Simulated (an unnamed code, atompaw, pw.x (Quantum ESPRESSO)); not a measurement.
**Mn (Z = 25): does the PAW (atompaw) potential hold in the solid?**

- Element: manganese
- Generator: atompaw 4.2.0.5
- Type: PAW
- Functional: PBEsol
- Relativity: scalar-relativistic
- Frozen core: [Ne]
- Valence charge: 15
- Reference configuration: 3s2 3p6 3d5 4s2 4p0
- Partial waves: 3s (bound): rc 1.40 bohr; 4s (bound): rc 1.55 bohr; 3p (bound): rc 1.35 bohr; 4p (bound, empty): rc 1.55 bohr; 3d (bound): rc 1.55 bohr; 3d channel at 3.1 Ry: rc 1.55 bohr
- Local potential: bessel scheme, radius 1.20 bohr
- Core correction: smooth core density matched at 1.30 bohr
- Augmentation charge: sinc compensation charge, radius 1.15 bohr; PAW radius 1.55 bohr; waves and projectors: modrrkj vanderbiltortho

Atomic tests: cutoffs needed: 55 Ry and 100 Ry (the cutoffs (Ry, on a coarse ladder) from which the occupation-weighted sum of valence levels, in a spherical-Bessel basis at the reference potential, stays within 10 and 1 mRy of its value at 400 Ry); ghost test: no extra level below or beside the all-electron valence levels (s, p, d, f tested) (spherical-Bessel basis up to 400 Ry, 20 bohr box); lowest eigenvalue of the overlap operator: 0.84 (p channel).

Crystal test: fcc Mn in pw.x 7.5, no spin, 16³ k-points, Fermi–Dirac smearing 0.01 Ry, cutoffs 120/900 Ry. The reference is all-electron LAPW (unnamed code) with the same functional, mesh and smearing; V0 and B0 come from Birch–Murnaghan fits to the pressures at five volumes. Errors are pseudo minus all-electron; Δ is the rms difference of the E(V) curves that follow from these fits, minima aligned, over ±6 % about the mean V0. Mesh and smearing are coarse, so the numbers serve the comparison and aren't converged zero-temperature values; the lattice is a test structure that the element need not adopt. Spin polarisation and strong correlation are left out, which matters for this element.

All-electron: a0 = 3.463 Å (V0 = 10.38 Å³/atom), B0 = 305.3 GPa.

Task: How far does the potential miss the all-electron equation of state?

Result: mean pressure error (GPa): +24.72. The pressure does not cross zero within the volumes sampled, so no fit is given. This is a poor potential for the solid.

```tsv
V (Å³/atom)	P all-electron (GPa)	P pseudo (GPa)
9.854	17.95	45.86
10.114	8.55	34.74
10.373	0.34	24.94
10.632	-6.84	16.29
10.892	-13.11	8.65
```

Task: At the middle volume, how do free energy and pressure move when the wave cutoff is lowered (ecutrho held at 900 Ry)?

Result:

| cutoff (Ry) | shift of F (meV/atom) | shift of P (GPa) |
| --- | --- | --- |
| 54 | +124.7 | -5.41 |
| 72 | +16.1 | -0.92 |
| 96 | +7.5 | -0.44 |

The run at the middle volume (145 k-points, 7 iterations) took about 92 s on one core of a shared host (Intel(R) Xeon(R) Platinum 8488C, 96 threads, 372 GiB, load 112).
